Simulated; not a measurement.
The elements of this relaxed trial crystal are hidden behind letters.

```
lattice vectors (Å)
   4.6261   -2.1044    0.0000
   4.6261    2.1044    0.0000
  -4.6115    0.0000    4.6959
fractional positions
X 0.4149 0.4149 0.6118
X 0.5851 0.5851 0.3882
X 0.0000 0.0000 0.0000
Z 0.2144 0.2144 0.7940
Z 0.7856 0.7856 0.2060
```

All numbers below come from DFT PBE, scalar-relativistic, plane waves, PAW. Plane waves to 420 eV, a 10×10×8 mesh through Γ for the 5-atom cell and 0.10 eV Gaussian smearing; no spin polarisation.

```
Space group                                : C2/m (No. 12)
Conventional cell                          : a = 9.252 Å, b = 4.209 Å, c = 6.582 Å, β = 134.5°
Volume per atom                            : 18.29 Å³
Density                                    : 7.66 g/cm³
Energy over the elements                   : −0.34 eV/atom
Gap on the 10×10×8 mesh of the 5-atom cell : 0 eV (a metal)
```

Energies are uncorrected and count from the elements' standard states at the same level.

Q: X is an s-block element of period 2 and Z is a d-block element of period 6. Which elements are they?

A: X = Li, Z = Hg, so the formula is Li3Hg2. Density times volume gives a mean mass of 7.66 × 18.29/1.6605 = 84.4 u per atom, and this set has 84.4 u. Li on a site of symmetry m is surrounded by 6 Li at 2.81–3.10 Å and 6 Hg at 2.83–2.98 Å; Li on a site of symmetry 2/m has 4 Hg at 2.87 Å, 6 Li at 2.96–3.05 Å and 2 Hg at 3.09 Å; Hg has 9 Li at 2.83–3.09 Å and 3 Hg at 3.03–3.12 Å. Other sets within the hints have nearly the same mass, so mass alone doesn't settle it; this one was computed.

Spin–orbit coupling, which can matter for Hg, is left out. A structure relaxed within its symmetry needn't be a true minimum.

Wall-clock times with 5 atoms in the input, where recorded: PBE single point, 5.8 s; PBE cell relaxation, 3.8 min. They ran on one thread of Intel Xeon Platinum 8259CL (Skylake/Cascade Lake). Launch command: `dft run input.yaml --threads 1 --pin off --max-ram 3072MiB --backend cpu --events-out ev --progress --plain --runs-dir out`. This isn't a like-for-like benchmark. The hosts were shared, so the times are rough. The program was a development build.
